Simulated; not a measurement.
## LaSF, a known structure type with other elements, at an estimated volume

```
CELL_PARAMETERS angstrom
4.12917 0.00445 -0.04431
0.00445 3.98691 -0.06382
-0.07675 -0.11053 7.24150
ATOMIC_POSITIONS crystal
La 0.22859 0.22917 0.23937
La 0.74787 0.73961 0.77410
S 0.26060 0.25537 0.66159
S 0.75890 0.73787 0.33503
F 0.73889 0.25655 0.99858
F 0.24138 0.76410 0.00114
```

Single point with r2SCAN, no spin polarisation. Cutoff 500 eV, PAW datasets, 4×5×3 (shifted by 0.5, 0.5, 0 steps) k mesh, fermi-dirac filling (width 0.1 eV).

Task: What is the band gap?

Result: The gap on the k mesh is 2.43 eV; the mesh may miss the band edges, so the true gap of this level can be smaller.

Task: What is the character of the valence top and the conduction bottom?

Result: Within 0.7 eV of the edges, the states project mainly on S p (82 %) below the gap and on La d (48 %) and La f (44 %) above it.

Task: Is it stable against the elements?

Result: -3.42 eV an atom against the elements' usual phases (free molecules for gases, crystals otherwise, with no correction for O₂ or N₂), so it is bound against them; other compounds may still compete. Relaxing would lower it.

Task: Where is the largest force?

Result: The largest is on S4: 0.82 eV/Å, components (-0.41, 0.05, 0.71). It makes 122° with the line to a nearest neighbour, La1 at 2.87 Å.

Task: What do density and ELF say about some of the short contacts?

Result: La–F at 2.49 Å: least valence density 0.29 e/Å³ and ELF 0.11 there. F–F at 2.85 Å: least valence density 0.07 e/Å³ and ELF 0.02 there, a closed-shell (ionic or weak) contact. La–S at 2.87 Å: least valence density 0.29 e/Å³ and ELF 0.24 there. These are pseudo-fields; inside the PAW spheres they differ from the all-electron ones.

Origin: a known structure type with other elements, at an estimated volume, so it need not be a known compound. Caveats: an odd or shifted mesh can miss the band edges, so this level's true gap may be smaller; f levels without a U or exact exchange are poorly placed.

Time and hardware: the run behind this (6 atoms in its input) took 29 s (wall time) on one thread (processor not recorded). The program was a development build.
